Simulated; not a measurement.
## Kick test of a cell of Zn4SeS3

The structure comes from a generated guess, relaxed at this level; another structure or a mixture of phases may lie lower.

Level of theory: DFT PBE, scalar-relativistic, plane waves, PAW. Settings: cutoff 420 eV, Γ-centred mesh 6×6×6 on the computed 8-atom cell, Gaussian smearing of 0.02 eV; no spin polarisation.

The cell below (8 atoms, space group P-43m (No. 215)) is relaxed within its symmetry.

```
CELL_PARAMETERS angstrom
5.51558 0.00000 0.00000
0.00000 5.51558 0.00000
0.00000 0.00000 5.51558
ATOMIC_POSITIONS crystal
Zn 0.74361 0.74361 0.74361
Zn 0.74361 0.25639 0.25639
Zn 0.25639 0.74361 0.25639
Zn 0.25639 0.25639 0.74361
Se 0.00000 0.00000 0.00000
S 0.50000 0.50000 0.00000
S 0.50000 0.00000 0.50000
S 0.00000 0.50000 0.50000
```

For the test it was strained at random (σ = 1.5 % a component), the atoms were moved at random (σ = 0.10 Å), and all was relaxed again on a coarse 4×4×4 mesh (in the run’s order of axes) with 0.10 eV smearing, with no symmetry imposed.

Question: What happens?

Answer: It returns, within 1 meV/atom of the unmoved cell on that mesh and with the same symmetry when read at 0.1 Å (P-42m at 0.01 Å, so small strains and shifts remain). So it is stable against the distortions that fit this cell and that this random move excites. Modes that don't fit the cell aren't tested.

Wall times with 8 atoms in the input, where recorded: PBE single point, 3.6 s; PBE cell relaxation (2 runs), 32 to 72 s each. They ran on one thread of Intel Xeon 6975P-C (Granite Rapids). Launch command: `dft run input.yaml --threads 1 --pin off --max-ram 2560MiB --backend cpu --events-out ev --progress --plain --runs-dir out`. This isn't a like-for-like benchmark. The hosts were shared, and the program was a development build.
